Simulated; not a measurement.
Method: DFT PBE, scalar-relativistic, plane waves, PAW. All cells share a 420 eV cutoff and Γ-centred k meshes spaced at most about 0.3 Å⁻¹ (about 0.25 or finer for metals, 2π included). Spin is collinear in cells that carry moments; the others ran without spin or lost their moments.

Temperature and zero-point effects are left out.

Question: Which of these relaxed structures of Hg₃PdBr₃Cl₂ is the lowest in energy?
A. (parallel moments up to 0.8 μB) Space group P-62m (No. 189), hexagonal, a = 6.949 Å, c = 6.322 Å. Hg is surrounded by 2 Cl at 2.70 Å and 2 Hg at 2.89 Å; around Pd lie 3 Br at 2.42 Å; Cl has 3 Hg at 2.70 Å; Br is surrounded by 1 Pd at 2.42 Å.
B. (parallel moments up to 0.7 μB) Space group Pmmm (No. 47), orthorhombic, a = 5.166 Å, b = 5.388 Å, c = 10.958 Å. Around Hg on a site of symmetry mm2 lie 1 Cl at 2.61 Å and 1 Hg at 2.87 Å; Pd has 2 Br at 2.39 Å; Br on a site of symmetry mm2 has 1 Pd at 2.39 Å; around Cl on its first site lie 2 Hg at 2.58 Å; 3 more sites not described.
C. (no moments) Space group P4/mmm (No. 123), tetragonal, a = 5.416 Å, c = 10.422 Å. Hg on a site of symmetry mmm has 2 Pd at 2.71 Å; around Pd lie 2 Br at 2.48 Å and 4 Hg at 2.71 Å; Br on a site of symmetry 4mm has 1 Pd at 2.48 Å and 1 Br at 2.73 Å; Cl is surrounded by 1 Hg at 2.29 Å; 2 more sites not described.
D. (no moments) Space group Pmm2 (No. 25), orthorhombic, a = 5.437 Å, b = 10.222 Å, c = 5.475 Å. Around Hg on its first site lie 2 Pd at 2.72–2.75 Å; Pd has 2 Br at 2.46 Å and 4 Hg at 2.72–2.75 Å; around Br on a site of symmetry m lie 1 Pd at 2.46 Å and 1 Br at 2.77 Å; Cl is surrounded by 1 Hg at 2.31 Å; 3 more sites not described.

Answer: D. The next of these, C, lies 15 meV/atom higher. Counting Br or Cl atoms around Hg and Pd (for each partner element, those within 1.25 times its shortest distance or 1.15 times the sum of covalent radii, where it is the nearest in units of that sum or under 1.3; a plus sign parts groups by distance over the sum of covalent radii; the shortest distance is added where it exceeds 1.18 times the sum of covalent radii; a slash parts the counts of unlike sites): D has Hg 2/2+2 from 3.4 Å/4 from 3.7 Å, Pd 2; C has Hg 2/4 from 3.7 Å, Pd 2; A has Hg 2, Pd 3; B has Hg 1/4, Pd 2. Origin: A, B and C, invented; D, invented, then shaken at random and relaxed again.

For metals, differences of a few meV/atom aren't resolved. No dispersion correction is applied, so the spacing and binding between layers, chains or molecules are poorly described (P-62m), and this can change margins and order among such cells. These runs have no spin–orbit coupling, which can matter for Hg. In Pmm2, P4/mmm an odd number of electrons in the primitive cell allows no gap without spin; a larger cell or a magnetic state could open one. A magnetic state wasn't ruled out in cells without spin, among them Pmm2, P4/mmm. The magnetic state reached may not be the lowest. Cells relaxed within their symmetry can be saddle points. Some structure types and database cells were kept out of the candidates from the start, so a known form may be missing.
